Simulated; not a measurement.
Computed with DFT PBE, scalar-relativistic, plane waves, PAW. Settings: cutoff 420 eV, Γ-centred meshes spaced at most about 0.3 Å⁻¹, and about 0.25 Å⁻¹ or finer for metals (2π included), Gaussian smearing. No spin polarisation.

Temperature and zero-point effects are left out.

Two relaxed structures of Si4N:

A. Space group P31c (No. 159), trigonal, a = 5.741 Å, c = 4.917 Å. Around Si on a site of symmetry 1 lie 1 N at 1.93 Å, 1 Si at 2.36 Å and 2 Si at 2.52 Å; around Si on a site of symmetry 3 lie 1 N at 1.86 Å and 3 Si at 2.36 Å; around N lie 4 Si at 1.86–1.93 Å.

B. Space group P-6m2 (No. 187), hexagonal, a = 3.821 Å, c = 7.502 Å. Si on its first site is surrounded by 1 N at 1.65 Å and 3 Si at 2.40 Å; Si on its second site is surrounded by 4 Si at 2.34–2.40 Å; N has 2 Si at 1.65 Å.

**Question.** Which is lower in energy, and by how much?

**Answer.** B is lower, by 79 meV/atom. A has space group P31c (No. 159), 14.0 Å³/atom and no gap on its mesh; B has space group P-6m2 (No. 187), 19.0 Å³/atom and no gap. Counting Si atoms around N (those within 1.25 times the shortest such distance or 1.15 times the sum of covalent radii, 1.27 where that leaves under three), A has N 4 and B has N 2. A holds Si–Si bonds in all directions (shortest 2.36 Å); B holds Si–Si nets (shortest 2.34 Å). The lower one is the more open, so pressure narrows the difference. Even the lower one lies +0.09 eV/atom against the reference forms of the elements (uncorrected), a margin that errors in the energy of the gaseous reference can exceed. Both come from invented guesses. The lowest form computed isn't among them: it has space group P-1 (No. 2), 15.2 Å³/atom and lies 97 meV/atom below the best shown.

Cells relaxed within their symmetry can be saddle points. Some types were kept out of the candidates beforehand, so the set may lack a known form.
